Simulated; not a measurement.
Method: r2SCAN, no spin polarisation; PAW, plane waves to 500 eV, 5×5×2 (shifted by 0.5, 0, 0 steps) mesh, fermi-dirac occupations (width 0.1 eV), atoms fixed.

Computed maps in the lattice plane spanned by a (left to right, 4.65 Å, 14 points from zero) and b (bottom to top, 4.64 Å, 14 points from zero), 60° apart, at height 0.240 along c. The fields are smooth PAW ones with compensation charges, not the true ones near nuclei.

Valence density. Digits on a logarithmic scale: 0 up to 0.03 e/Å³, each further digit a factor of 1.6, 9 from 1.3 e/Å³ up:
```
22234566665432
22234568987543
32234579999754
43333469999975
55554458999996
66887656899997
67999975689987
67999996566776
56999998545555
44799999643444
33479999743333
22346888642222
22234566543222
22233455544322
```

ELF. Ten even steps from '0' (0.00) to '9' (0.86):
```
11135544445531
11135543334563
20014542102355
20001443000244
21331144100034
24898324310033
26999952442233
25973894244444
23980099225555
21796289612565
20189999710233
10016898510011
11001233111111
11122222233211
```

Question: The cell is SrSnAu. Which atoms lie within 0.2 Å of this plane, and where (fractions of a and b)?

Answer: Sr at (0.32, 0.35), Sn at (0.68, 0.67). The whole cell:
```xyz
6
Lattice="2.3208 4.0258 0.0103 -2.3174 4.0238 0.0042 0.0110 0.0152 8.5812" Properties=species:S:1:pos:R:3 pbc="T T T"
Sr   -0.0822    2.6998    2.0664
Sr   -0.1544    5.3231    6.5127
Au   -2.2757    4.0061    8.5776
Au    0.0248    0.0751    4.2796
Sn    0.0860    2.6964    6.4534
Sn    0.0315    5.4221    2.1568
```

Origin: a known structure type with other elements, at an estimated volume, so it need not be a known compound. Caveats: the k mesh is coarse if the cell is a metal; atoms or cell far from equilibrium.

Time and hardware: the run behind this (6 atoms in its input) needed 41 s (wall time) on one thread (processor not recorded). The program was a development build.
